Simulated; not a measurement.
All numbers below come from DFT PBE, scalar-relativistic, plane waves, PAW. Cutoff 420 eV, Γ-centred meshes of about 0.25 Å⁻¹ or finer for metals and 0.3 Å⁻¹ for insulators (2π included), Gaussian smearing. No spin polarisation. Cell and atoms relax within the symmetry of the start, first on a coarse mesh.

One candidate of a structure search for TiMo4 was a cell proposed by chemical analogy (C2/m), with a guessed size:

```
CELL_PARAMETERS angstrom
6.59688 -2.26250 0.00000
6.59688 2.26250 0.00000
-0.38808 0.00000 2.74369
ATOMIC_POSITIONS crystal
Ti 0.00000 0.00000 0.00000
Mo 0.80000 0.80000 0.20000
Mo 0.40000 0.40000 0.60000
Mo 0.60000 0.60000 0.40000
Mo 0.20000 0.20000 0.80000
```

Q: What does it relax into?

A: It goes from C2/m at 16.4 Å³/atom to C2/m at 15.8 Å³/atom. Conventional cell: a = 12.916 Å, b = 4.442 Å, c = 2.780 Å, β = 98.1°. Around Ti lie 6 Mo at 2.72–2.74 Å, 2 Ti at 2.78 Å and 6 Mo at 3.14–3.15 Å; around Mo on its first site lie 7 Mo at 2.70–2.78 Å, 1 Ti at 2.72 Å, 5 Mo at 3.14–3.18 Å and 1 Ti at 3.14 Å; Mo on its second site has 6 Mo at 2.70–2.78 Å, 2 Ti at 2.74 Å, 2 Ti at 3.15 Å and 4 Mo at 3.16–3.22 Å.

```cif
data_structure
_symmetry_space_group_name_H-M 'P 1'
_symmetry_Int_Tables_number 1
_cell_length_a 6.8294
_cell_length_b 6.8294
_cell_length_c 2.7799
_cell_angle_alpha 97.616
_cell_angle_beta 97.616
_cell_angle_gamma 37.960
_cell_volume 78.97
loop_
_atom_site_label
_atom_site_type_symbol
_atom_site_fract_x
_atom_site_fract_y
_atom_site_fract_z
_atom_site_occupancy
Ti1 Ti 0.00000 0.00000 0.00000 1
Mo1 Mo 0.80066 0.80066 0.20830 1
Mo2 Mo 0.39884 0.39884 0.59029 1
Mo3 Mo 0.60116 0.60116 0.40971 1
Mo4 Mo 0.19934 0.19934 0.79170 1
```

Q: Compare it with the best structure found for TiMo4 at this level.

A: It lies 39 meV/atom above the lowest cell, which is no proven ground state. Space group R-3m (No. 166), trigonal, a = 4.458 Å, c = 13.736 Å. Around Ti lie 8 Mo at 2.74–2.80 Å and 6 Mo at 3.13 Å; Mo on its first site is surrounded by 7 Mo at 2.71–2.77 Å, 1 Ti at 2.80 Å, 3 Ti at 3.13 Å and 3 Mo at 3.18 Å; around Mo on its second site lie 5 Mo at 2.70–2.72 Å, 3 Ti at 2.74 Å and 6 Mo at 3.18–3.19 Å. Counting all near atoms (those within 1.25 times the shortest distance at each site; a plus sign parts nearer from farther groups), the guess's end and the lowest cell both have Ti 8+6, Mo 8+6. The lowest cell has 15.8 Å³/atom and no gap on its mesh; the guess's end has none either.

Trial moments fell under 0.15 μB along the way in C2/m; another start might hold them. The guess's end is held by its symmetry and can be a saddle point. Some structure types and database cells were kept out of the candidates from the start, so a known form may be missing.

Wall time of the runs with 5 atoms in the input, where recorded: PBE single point, 26 s; PBE cell relaxation (3 runs), 44 s to 5.3 min each. They ran on one thread of Arm Neoverse V2. Launch command: `dft run input.yaml --threads 1 --pin off --max-ram 2560MiB --backend cpu --events-out ev --progress --plain --runs-dir out`. The times give a sense of scale, and aren't a controlled comparison. The hosts were shared with other jobs. The program was a development build.
